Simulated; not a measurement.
## Relaxing magnesium (fcc)

Computed with an electronic-structure code, DFT, BLYP, plane waves (420 eV) with PAW, scalar-relativistic. (PAW data from PBE, frozen cores regenerated.)

k-point mesh 12×12×12, Fermi-Dirac smearing 0.1 eV, no spin polarisation. Cell and atoms relax.

Starting structure:

```xyz
1
Lattice="0.0000 2.2649 2.2649 2.2649 0.0000 2.2649 2.2649 2.2649 0.0000" Properties=species:S:1:pos:R:3 pbc="T T T"
Mg    0.0000    0.0000    0.0000
```

Q: What cell does the relaxation end in?

A: Fm-3m with a = 4.561 Å; 23.72 Å³ per atom against 23.24 at the start (2.1 %).

Q: How much energy does the relaxation gain?

A: 1.0 meV per atom.

Path of the relaxation (the plane waves are chosen anew near the end, which can shift the energy a little):

```json
{"step": "0", "E − E(final) (meV/atom)": "0.96", "V (Å³/atom)": "23.237", "P (GPa)": "0.65", "max force (eV/Å)": "0.000"}
{"step": "1", "E − E(final) (meV/atom)": "0.12", "V (Å³/atom)": "23.552", "P (GPa)": "0.22", "max force (eV/Å)": "0.000"}
{"step": "2", "E − E(final) (meV/atom)": "0.01", "V (Å³/atom)": "23.717", "P (GPa)": "0.01", "max force (eV/Å)": "0.000"}
{"step": "3", "E − E(final) (meV/atom)": "0.00", "V (Å³/atom)": "23.717", "P (GPa)": "0.01", "max force (eV/Å)": "0.000"}
```

Timing: the BLYP relaxation behind this needed 2.1 s on 2 threads (processor not recorded). The program was a development build.
